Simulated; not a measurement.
All numbers below come from DFT PBE, scalar-relativistic, plane waves, PAW. All cells share a 420 eV cutoff and Γ-centred k meshes spaced about 0.3 Å⁻¹ or finer (0.25 for metals, 2π included). No spin polarisation in the final relaxations.

Temperature and zero-point effects are left out. All come from trial cells, and lower structures may exist.

**Question.** Which of these relaxed structures of Lu3AlN4 is the lowest in energy?
A. Space group Pmm2 (No. 25), orthorhombic, a = 3.245 Å, b = 6.476 Å, c = 4.783 Å. Lu on a site of symmetry mm2 is surrounded by 6 N at 2.33–2.45 Å, 2 Al at 3.24 Å and 10 Lu at 3.25–3.34 Å; around Lu on a site of symmetry m lie 5 N at 2.28–2.33 Å, 1 N at 2.47 Å, 3 Lu at 3.14–3.25 Å and 2 Al at 3.17 Å; Al is surrounded by 1 N at 1.95 Å, 4 N at 2.21 Å, 1 N at 2.83 Å, 10 Lu at 3.17–3.41 Å and 2 Al at 3.25 Å; N on a site of symmetry mm2 is surrounded by 1 Al at 1.95 Å and 4 Lu at 2.28 Å; 2 more sites not described.
B. Space group R-3m (No. 166), trigonal, a = 3.274 Å, c = 31.742 Å. Around Lu on a site of symmetry -3m lie 6 N at 2.35 Å; Lu on a site of symmetry 3m has 6 N at 2.34–2.35 Å and 3 Al at 3.14 Å; around Al lie 6 N at 2.20 Å and 6 Lu at 3.14 Å; N on its first site has 6 Lu at 2.35 Å; 1 more site not described.
C. Space group P4/mmm (No. 123), tetragonal, a = 3.310 Å, c = 9.167 Å. Lu on a site of symmetry 4mm has 1 N at 2.17 Å, 5 N at 2.34–2.41 Å and 4 Al at 3.19 Å; Lu on a site of symmetry 4/mmm is surrounded by 6 N at 2.34–2.47 Å; Al is surrounded by 2 N at 2.11 Å, 4 N at 2.34 Å and 8 Lu at 3.19 Å; N on a site of symmetry 4mm has 1 Al at 2.11 Å and 5 Lu at 2.34–2.47 Å; 2 more sites not described.
D. Space group I4/mmm (No. 139), tetragonal, a = 4.685 Å, c = 9.128 Å. Lu on a site of symmetry 4/mmm is surrounded by 6 N at 2.34–2.44 Å, 8 Lu at 3.27 Å and 4 Al at 3.31 Å; Lu on a site of symmetry -4m2 is surrounded by 6 N at 2.28–2.35 Å, 4 Al at 3.27 Å and 8 Lu at 3.27–3.31 Å; Al is surrounded by 2 N at 2.13 Å, 4 N at 2.34 Å and 12 Lu at 3.27–3.31 Å; around N on a site of symmetry mmm lie 4 Lu at 2.28–2.34 Å and 2 Al at 2.34 Å; 1 more site not described.

**Answer.** B. It has Lu and Al ordered on rock salt sites, space group R-3m (No. 166); the next, A, with Lu and Al ordered on rock salt sites, space group Pmm2 (No. 25), lies 36 meV/atom higher. Counting N atoms around Al and Lu (those within 1.25 times the shortest such distance or 1.15 times the sum of covalent radii; a plus sign parts nearer from farther groups), the lowest has Lu 6, Al 6 and the next has Lu 6, Al 1+4.

With atoms moved at random, Pmm2 came back. Without a clear test, and held by symmetry: R-3m, P4/mmm and I4/mmm. Some candidate types were left out of the draw beforehand, so a known form may be missing.

Timing: 8 of the runs behind this (PBE cell relaxation; inputs of 8 atoms) took 32 s to 7.6 min of wall time each (median 2.6 min), on one thread of AMD EPYC 7R43 (Zen 3). Launch command: `dft run input.yaml --threads 1 --pin off --max-ram 2560MiB --backend cpu --events-out ev --progress --plain --runs-dir out`. The hosts were shared with other jobs. The program was a development build.
